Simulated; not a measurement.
## Al, omega (AlB2-type): geometry optimisation

These are results of DFT, LDA (PW92), plane waves (420 eV) with PAW, scalar-relativistic, not measurements. (PAW data from PBE, frozen cores regenerated.)

k-point mesh 8×8×11, Fermi-Dirac smearing 0.1 eV, no spin polarisation. Cell and atoms relax.

Starting structure:

```yaml
crystal:
  lattice:
    - [4.54395, 0.00000, 0.00000]
    - [-2.27197, 3.93517, 0.00000]
    - [0.00000, 0.00000, 2.78544]
  atoms:
    - { symbol: Al, position: [0.00000, 0.00000, 0.00000] }
    - { symbol: Al, position: [0.33333, 0.66667, 0.50000] }
    - { symbol: Al, position: [0.66667, 0.33333, 0.50000] }
```

Q: What cell does the relaxation end in?

A: P6/mmm with a = 4.519 Å, c = 2.796 Å (c/a = 0.619); 16.48 Å³ per atom against 16.60 at the start (-0.7 %).

Q: How much energy does the relaxation gain?

A: 0.4 meV per atom.

Path of the relaxation (the plane waves are chosen anew near the end, which can shift the energy a little):

| step | E − E(final) (meV/atom) | V (Å³/atom) | P (GPa) | max force (eV/Å) |
| --- | --- | --- | --- | --- |
| 0 | 0.40 | 16.602 | -0.56 | 0.000 |
| 1 | 0.04 | 16.469 | 0.03 | 0.000 |
| 2 | -0.01 | 16.466 | 0.05 | 0.000 |
| 3 | -0.03 | 16.480 | 0.00 | 0.000 |
| 4 | 0.00 | 16.480 | 0.00 | 0.000 |

The run behind this (3 atoms in its input) took 3 s (wall time) on 2 threads (processor not recorded). The program was a development build.
